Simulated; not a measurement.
Input

```yaml
crystal:
  lattice:
    - [-1.6533592498, 1.6533592498, 1.6533592498]
    - [1.6533592498, -1.6533592498, 1.6533592498]
    - [1.6533592498, 1.6533592498, -1.6533592498]
  atoms:
    - { symbol: Ta, position: [0.0, 0.0, 0.0] }
hamiltonian:
  xc: r2scan
  pseudopotentials:
    kind: paw
    paw:
      Ta: "pseudopotentials/Ta.paw"
basis:
  ecutwfc: 500
  fft_grid_basis: typed
kpoints:
  mp_grid: { grid: [22, 22, 22], shift: [0, 0, 0] }
magnetization:
  spin_polarized: false
scf:
  occupations: { method: fermi_dirac, width: 0.1 }
```

Terminal output

```
Engine: dft, x86_64-unknown-linux-gnu
Pseudopotentials: kind: paw
Pseudopotential: Ta, paw, valence charge 13, recommended cutoff 500 eV (meta_gga) 
Functional definition: r2SCAN
  parameter k0 = 0.174
  parameter k1 = 0.065
  parameter a1 = 4.9479
  exchange = r2scan_x(k0 = k0, k1 = k1, a1 = a1)
  correlation = r2scan_c
Crystal: 1 atoms, lattice volume = 18.078 Å³
Basis set: ecut = 500 eV, 459 PW (Γ), exchange–correlation on 96×96×96 points (64 copies of the dense FFT grid, shifted against one another)
Bands: 11, of which v1, the nominal top of the filled ones, is band 7 counted from 1 (6 counted from 0)
Symmetry: 48 space group operations
Space group: Im-3m (ITA 229), of the structure as read, at distance tolerance 2.6e-5 Å
k-points: 328 of 10648
Non-local potential: Ta, projectors of the file, l = 0: 3, l = 1: 2, l = 2: 2, l = 3: 1
PAW form: soft (Blöchl's): semilocal exchange-correlation on the pseudo side does not see the compensation charge
PAW frozen core: Ta, regenerated for the run's functional (the file was generated under x = pbe(κ = 0.804, μ = 0.2195149727645171), c = pbe(β = 0.06672455060314922))
PAW one-centre angular grid: Ta, 590 points (default); XC on 160 Gauss nodes
Initial density: superposition of atomic densities (neutral atoms: chi_scale 0, normalization atom), corrected by the library's trained network
Initial wavefunctions: pseudopotential atomic-orbital guess
Functional: x = r2scan, c = r2scan; τ floored in thin density (d = 2e-4 eV/Å³)
SCF iter   1: F=—  HF=-9944.321434 eV  |F-HF|=—  |Δ(HF+E_count)|=         —  Δρ=6.10e-3  dr2=1.69e-3  dr2_τ=1.53e-2  ethr=1.77e-3  ⟨swp⟩=5.5  Hψ=21666  notcnv=0
SCF iter   2: F=—  HF=-9944.338624 eV  |F-HF|=—  |Δ(HF+E_count)|=   1.72e-2  Δρ=3.54e-3  dr2=6.73e-4  dr2_τ=2.34e-4  ethr=1.30e-5  ⟨swp⟩=2.1  Hψ=8666  notcnv=0  defer=5
SCF iter   3: F=—  HF=-9944.339416 eV  |F-HF|=—  |Δ(HF+E_count)|=   7.92e-4  Δρ=3.57e-4  dr2=2.00e-5  dr2_τ=1.33e-5  ethr=5.17e-6  ⟨swp⟩=2.0  Hψ=5194  notcnv=0  defer=5
SCF iter   4: F=—  HF=-9944.339413 eV  |F-HF|=—  |Δ(HF+E_count)|=   2.68e-6  Δρ=1.54e-4  dr2=1.82e-6  dr2_τ=9.94e-7  ethr=1.54e-7  ⟨swp⟩=2.4  Hψ=5500  notcnv=0  defer=5
SCF iter   5: F=—  HF=-9944.339414 eV  |F-HF|=—  |Δ(HF+E_count)|=   8.36e-7  Δρ=9.00e-5  dr2=5.93e-7  dr2_τ=2.46e-7  ethr=1.40e-8  ⟨swp⟩=1.0  Hψ=3594  notcnv=0  defer=5
SCF iter   6: F=-9944.339414 eV  HF=-9944.339414 eV  |F-HF|=4.32e-9  |Δ(HF+E_count)|=   2.66e-7  Δρ=1.03e-5  dr2=8.51e-9  dr2_τ=5.74e-9  ethr=7.69e-10  ⟨swp⟩=1.0  Hψ=10813  notcnv=0
SCF 1 converged in 6 iterations: F = -9944.339414 eV  dr2 = 8.51e-9
SCF converged after 6 iterations
Free energy (F): -9944.339414 eV
Harris-Foulkes:  -9944.339414 eV  (|F-HF|=4.32e-9)
Internal energy: -9944.298116 eV  (E = F + TS)
E sigma→0 (E₀):  -9944.318765 eV
Entropy (-TS):   -0.041298 eV (-41.298 meV/atom)
Fermi energy:    18.411961 eV
--- Per-component energies (eV) ---
  E_band       = -117.502531
  E_kinetic    = 366.890902
  E_local      = -549.717049  (includes V_loc(G=0)·N_el)
  E_nonlocal   = 14.963103
  E_hartree    = 190.816651
  E_xc         = -204.380904
  E_vxc        = -222.021046  (∫ρ·V_xc dr)
  E_paw        = -8422.989374  (= ΣΔE_a)
  E_vpaw       = -120.468928  (= ΣTr[D̂ρ^β])
  E_aug_tail   = 0.000086  (compensation charges beyond the density's cutoff)
  E_vtau       = 11.217255  (kinetic-family band-sum trace: ∫τ·v_τ [+ j·A + Jᵃ·Aᵃ] dr)
  E_ewald      = -1339.125251
  E_core_change = -0.756280  (= ΣΔE_core)
  E_smearing   = -0.041298  (= −TS)
  E_closure    = 0.000000  (closes the sum)
  Σ components = -9944.339414   (vs F -9944.339414, Δ=0.00e0)
```

Cost: the run behind this took 8.1 s on one thread (processor not recorded). The program was a development build.
